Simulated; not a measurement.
InP in the zincblende structure, relaxed with r2SCAN in a plane-wave code: space group F-43m (No. 216), cubic; a = 5.908 Å in the conventional setting, 25.77 Å³ an atom. In is surrounded by 4 P at 2.56 Å; P is surrounded by 4 In at 2.56 Å. It was then strained (epitaxial in the plane normal to [111]), atoms relaxed again within the symmetry left. Unstrained, HSE06 gives 1.357 eV (Γ, 6×6×6 mesh), and the band edges keep their places in every row. The normal direction was relaxed to zero stress. Only one sign of strain is shown, since it lowers the symmetry, and equivalent edge states can then move with another slope on the other side. Stress is positive in compression. No spin polarisation and no zero-point or thermal motion.

Axes as in this cell:
```yaml
crystal:
  lattice:
    - [0.00000, 2.95379, 2.95379]
    - [2.95379, 0.00000, 2.95379]
    - [2.95379, 2.95379, 0.00000]
  atoms:
    - { symbol: In, position: [0.00000, 0.00000, 0.00000] }
    - { symbol: P, position: [0.25000, 0.25000, 0.25000] }
```

```
strain (%)        ε  ΔE_g, HSE06 (eV)  Δin-plane stress (σ_xx − σ_xy), r2SCAN (GPa)
      -4.0  -0.0400            +0.010                                         +6.50
      -3.0  -0.0300            +0.053                                         +4.75
      -2.0  -0.0200            +0.064                                         +3.09
     -1.54  -0.0154            +0.058                                         +2.35
      -0.5  -0.0050            +0.022                                         +0.72
```

**Fit ΔE_g = a x + b x² to these rows by least squares, with x = ε.** The normal equations take Σx² = 3.162e-03, Σx³ = -1.028e-04, Σx⁴ = 3.587e-06, ΣxΔE = -4.273e-03 and Σx²ΔE = 1.036e-04, and give a = -6.01 eV, b = -143.2 eV; the largest residual is 0.004 eV.

**Fit the change of in-plane stress (σ_xx − σ_xy) in the same way.** Δin-plane stress (σ_xx − σ_xy) = -145.9 x + (415) x² GPa. The slope, 146 GPa, is the biaxial modulus of the film.

**Predict the withheld row at -1.0 % (x = -0.0100).** ΔE_g ≈ -6.01 × (-0.0100) + (-143.2) × (-0.0100)² = +0.046 eV, and Δin-plane stress (σ_xx − σ_xy) ≈ +1.50 GPa. The runs give +0.047 eV and +1.51 GPa, off by +0.001 eV and +0.01 GPa.

Spin-orbit coupling is left out, which matters wherever the heavy atoms make up the band edges.

Wall times with 2 atoms in the input: r2SCAN single point (7 runs), 4.7 to 8.8 s each on 2 to 4 threads; HSE06 single point (7 runs), 25 s to 1.9 min each on 2 to 4 threads, plus one NVIDIA H100 GPU for 3 of the runs. They ran on 2 to 4 threads of various AMD EPYC, Arm Neoverse and Intel Xeon processors (where recorded), plus one NVIDIA H100 GPU for 3 of the runs. Launch command of the longest: `dft run input.yaml --threads 4 --pin off --max-ram 4608MiB --backend cpu --events-out ev --progress --plain --runs-dir out`. Each time covers all that its run computed. Some hosts were shared, so the times are rough. The program was a development build.
